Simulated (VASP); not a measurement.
**CaO: work function with LDA**

CaO, a slab with vacuum:

```
Ca O
1.0
     3.33590    0.00000    0.00000
     0.00000    3.33590    0.00000
     0.00000    0.00000   26.18952
Ca O
4 4
Direct
  0.00000 0.00000 0.36583
  0.50000 0.50000 0.45496
  0.00000 0.00000 0.54504
  0.50000 0.50000 0.63417
  0.50000 0.50000 0.36698
  0.00000 0.00000 0.45436
  0.50000 0.50000 0.54564
  0.00000 0.00000 0.63302
```

The cell was built by a generator and needn't be a form met in nature.

```yaml
Program: VASP 6.6.1
Task: work function
Functional: LDA
Potentials_or_basis: VASP PAW LDA potentials, release 64 (Ca_sv, O)
Cutoff: 520 eV
k_mesh: 10 × 10 × 1
Occupations: gaussian, width 0.05 eV
Spin: no spin polarisation
Dipole_correction: yes
Further_INCAR_settings: ALGO = Normal; EDIFF = 1e-06
```

The largest force is 0.020 eV/Å. The band gap on the k mesh is 3.06 eV, direct and the ionisation potential of the upper face is 4.35 eV.

Forces on the atoms (eV/Å):
```
Ca   0.000  0.000  0.018
Ca   0.000  0.000  0.004
Ca   0.000  0.000 -0.004
Ca   0.000  0.000 -0.018
O    0.000  0.000 -0.013
O    0.000  0.000 -0.020
O    0.000  0.000  0.020
O    0.000  0.000  0.013
```

Levels at points of the mesh, in eV from the valence-band top:
```tsv
k point	band 29	band 30	band 31	band 32	band 33	band 34	band 35	band 36
(0.00, 0.00, 0.00)	-0.06	-0.06	0.00	0.00	3.06	3.22	3.49	4.05
(0.50, 0.00, 0.00)	-1.14	-1.14	-0.90	-0.90	5.51	5.51	6.08	6.08
(0.50, 0.50, 0.00)	-0.50	-0.50	-0.38	-0.38	3.81	3.81	5.00	5.00
```

Wall time 2.4 min on 2 MPI ranks on Intel(R) Xeon(R) 6975P-C (Granite Rapids), on a shared host, peak memory 0.4 GiB a rank.

As with any semilocal functional, this LDA gap is likely too small.
